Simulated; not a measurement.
**CCl: the band gap up the ladder of functionals**

The task here is to estimate one member of a computed series from the others.

The runs shown are made with an electronic-structure code. PAW datasets, plane waves. These are computed values for a spin-unpolarised cell that may be hypothetical; none is a measurement.

## The cell

The cell was relaxed beforehand with r2SCAN.

The sheet's in-plane cell has a = 2.905 Å, b = 2.905 Å (γ = 120.0°), and its outermost atoms lie 4.00 Å apart along the normal. C has 1 Cl at 1.74 Å and 3 C at 1.75 Å; Cl has 1 C at 1.74 Å.

Structure file:

```cif
data_structure
_symmetry_space_group_name_H-M 'P 1'
_symmetry_Int_Tables_number 1
_cell_length_a 2.9051
_cell_length_b 2.9051
_cell_length_c 31.7137
_cell_angle_alpha 90.000
_cell_angle_beta 90.000
_cell_angle_gamma 120.000
_cell_volume 231.79
loop_
_atom_site_label
_atom_site_type_symbol
_atom_site_fract_x
_atom_site_fract_y
_atom_site_fract_z
_atom_site_occupancy
C1 C 0.33333 0.66667 0.32337 1
C2 C 0.66667 0.33333 0.30727 1
Cl1 Cl 0.33333 0.66667 0.37837 1
Cl2 Cl 0.66667 0.33333 0.25228 1
```
The sheet repeats along a and b alone.

Set-up of the first run:

Contents of input.yaml:

```yaml
crystal:
  lattice:
    - [2.9050941869, 0.0, 0.0]
    - [-1.4525470934, 2.5158853662, 0.0]
    - [0.0, 0.0, 31.713733336]
  atoms:
    - { symbol: C, position: [0.3333333333, 0.6666666667, 0.3233707564] }
    - { symbol: C, position: [0.6666666667, 0.3333333333, 0.3072708583] }
    - { symbol: Cl, position: [0.3333333333, 0.6666666667, 0.3783651282] }
    - { symbol: Cl, position: [0.6666666667, 0.3333333333, 0.2522764865] }
  periodic: [true, true, false]
kpoints:
  mp_grid: { grid: [12, 12, 1] }
  band_path:
    path:
      - [0, 0, 0]
      - [0.5, 0, 0]
      - [0.3333333333333, 0.3333333333333, 0]
      - [0, 0, 0]
    npoints: 10
hamiltonian:
  xc: pbe
scf:
  occupations: { method: fermi_dirac, width: 0.02 }
  n_extra_bands: 5
output:
  forces: true
  stress: true
  eigenvalues: true
```

Started as:

```console
dft run input.yaml --threads 4 --pin off --max-ram 5529MiB --backend cpu --events-out ev --progress --plain --runs-dir out
```

Among the steps run: Band structure with PBE; r2SCAN; HSE06; PBE0 at the same geometry; LDA; r2SCANh at the same geometry; Single point with LC-ωPBE.

One of the session's tables, all rows but one given; the rest of the session is left out.

```
  level  gap (eV)
    PBE      1.55
 r2SCAN      1.77
  HSE06         ?
   PBE0      3.56
    LDA      1.48
r2SCANh      2.52
LC-ωPBE      7.65
```

Q: Estimate the row for HSE06 from the others.

The run gave: gap (eV): 2.82. In the column «gap (eV)» it lies between r2SCANh (2.52) and PBE0 (3.56).

Meshes: PBE 12×12×1, r2SCAN 12×12×1, HSE06 9×9×1, PBE0 9×9×1, LDA 12×12×1, r2SCANh 9×9×1, LC-ωPBE 9×9×1.

What this shows: LDA gives the least gap, 1.48 eV, and LC-ωPBE the largest, 7.65 eV. PBE reaches 55 % of the HSE06 value, and r2SCAN 63 %. PBE0 lies 0.74 eV above HSE06, which differs from it by screening the long-range exchange.

To keep in mind: Warnings in the runs' records: stress exchange threshold loose, stress scf threshold loose.

Wall time of the runs with 4 atoms in the input: LDA single point, 1.7 s; PBE band structure, 2.9 s; r2SCAN single point, 4.8 s; LC-wPBE single point, 71 s; HSE06 single point, 78 s; PBE0 single point, 79 s; r2SCANh single point, 2.3 min. They ran on 4 threads of Arm Neoverse V1. This isn't a like-for-like benchmark. The hosts were shared with other jobs. The program was a development build.
